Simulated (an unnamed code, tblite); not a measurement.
SrCaTe$_{2}$: GFN1-xTB, run from Python

These are simulated results from tblite 0.8.0, not measurements. The cell was built from a prototype and was relaxed with r2SCAN in plane waves (unnamed code). It may be hypothetical. All runs are without spin polarisation.

The symmetry is R-3m (No. 166, trigonal); a = 4.626 Å, c = 22.677 Å in the conventional setting, 35.02 Å³ an atom. Sr is surrounded by 6 Te at 3.33 Å; Ca is surrounded by 6 Te at 3.22 Å; Te is surrounded by 3 Ca at 3.22 Å and 3 Sr at 3.33 Å.

tblite solves periodic systems at the zone centre alone, so the script builds a cluster of 3×3×1 conventional cells (108 atoms), which folds in a coarse mesh of k points.

Input script:

```python
import json
from ase import Atoms
from ase.build import make_supercell
from ase.units import Bohr, GPa, Hartree
from tblite.interface import Calculator

atoms = Atoms(['Sr', 'Ca', 'Te', 'Te'],
              cell=[[2.312961, 1.335389, 7.558977], [-2.312961, 1.335389, 7.558977], [0.0, -2.670777, 7.558977]],
              scaled_positions=[[1.0, 0.0, 0.0], [0.5, 0.5, 0.5], [0.245746, 0.245746, 0.245746], [0.754254, 0.754254, 0.754254]],
              pbc=True)
cluster = make_supercell(atoms, [[3, -3, 0], [0, 3, -3], [1, 1, 1]])
calc = Calculator('GFN1-xTB', cluster.numbers, cluster.positions / Bohr, lattice=cluster.cell[:] / Bohr, periodic=cluster.pbc)
calc.set('temperature', 0.02 / Hartree)
calc.set('max-iter', 150)
res = calc.singlepoint()
levels = res.get('orbital-energies') * Hartree
nv = round(res.get('orbital-occupations').sum() / 2)
cells = len(cluster) // len(atoms)
out = {'energy_per_cell': res.get('energy') * Hartree / cells, 'homo': levels[nv - 1], 'lumo': levels[nv],
       'stress': (-res.get('virial') * Hartree / cluster.get_volume() / GPa).tolist(), 'charges': res.get('charges')[:len(atoms)].tolist(), 'electrons': 2 * nv / cells}
json.dump(out, open('results.json', 'w'))
for key, value in out.items():
    print(key, value)
```

Command: `python run.py`.

What it printed:

```
------------------------------------------------------------
  cycle        total energy    energy error   density error
------------------------------------------------------------
      1     -201.4712536320  -2.0090846E+02   8.2466316E-01
      2      49702.06990109   4.9903541E+04   5.0211888E+00
      3      10045.82982004  -3.9656240E+04   2.2500748E+00
      4     -190.3516694261  -1.0236181E+04   5.3500330E-01
      5      25.65628290112   2.1600795E+02   4.5729478E-01
      6      404.2014162266   3.7854513E+02   5.8182355E-01
      7     -194.4236250572  -5.9862504E+02   2.6112782E-01
      8     -247.5538819611  -5.3130257E+01   1.4237517E-01
      9     -247.9095609907  -3.5567903E-01   1.0597780E-01
     10     -248.3406098328  -4.3104884E-01   4.7776892E-02
     11     -247.2771404194   1.0634694E+00   3.2153775E-02
     12     -248.2896059086  -1.0124655E+00   2.0012989E-02
     13     -248.8984211476  -6.0881524E-01   7.1676927E-03
     14     -248.9109252955  -1.2504148E-02   5.7292359E-03
     15     -248.9139960770  -3.0707815E-03   4.4552729E-03
     16     -248.9123302050   1.6658720E-03   2.0754130E-03
     17     -248.9131467443  -8.1653927E-04   9.4089224E-04
     18     -248.9142210299  -1.0742856E-03   3.3402395E-04
     19     -248.9142513203  -3.0290394E-05   1.7798700E-04
     20     -248.9142555383  -4.2179906E-06   6.6145814E-05
     21     -248.9142571842  -1.6459118E-06   3.5273780E-05
     22     -248.9142576913  -5.0716281E-07   1.4336862E-05
------------------------------------------------------------

energy_per_cell -250.86303529658196
homo 45.634612490290074
lumo 49.856160916401166
stress [[-12.531930773259656, -0.00328245926583179, -0.003185874550875469], [-0.0032824592658318866, -12.535617184373566, 0.0019261551878884114], [-0.0031858745508756433, 0.0019261551878884153, -13.474772121779056]]
charges [0.7734360065312336, 0.6813607087415445, -0.7257019592462886, -0.7245571783729412]
electrons 16.0
```

The cycle table is in hartree for the whole cluster, and the lines after it are in eV (the energy for one cell). The printed stress is in GPa and positive in compression, and the pressure is its mean diagonal.

GFN1-xTB gives a gap of 4.22 eV. On the same cell, plane-wave PBE (unnamed code, 6×6×6 k points and the special points) gives a gap of 1.64 eV and r2SCAN a gap of 2.05 eV; on shared hosts these took about 13 and 25 core-seconds on the 4-atom cell. Spin-orbit coupling, left out in all these runs, can cut or reorder the gap by tenths of an eV, up to about 1 eV with Pb or Bi. xTB was fitted to molecules, so gaps, charges and pressures of solids can be far off, and the gap also depends on the size of the cluster.

The same script was run on cells scaled at fixed shape and fractional coordinates:

| volume (Å³/atom) | energy (meV/atom) | pressure (GPa, positive in compression) | gap (eV) |
| --- | --- | --- | --- |
| 30.82 | -331.9 | -12.24 | 5.47 |
| 32.92 | -167.8 | -12.70 | 4.99 |
| 35.02 | 0.0 | -12.85 | 4.22 |
| 37.12 | 168.2 | -12.79 | 3.59 |
| 39.22 | 335.2 | -12.66 | 3.06 |

The minimum lies beyond the smallest of these volumes.

xTB was fitted mostly to molecules, and a small cluster samples few k points, so gaps, pressures and kinks along a curve can be far from a solid's.

Spin-orbit coupling is left out, which matters wherever the heavy atoms make up the band edges.
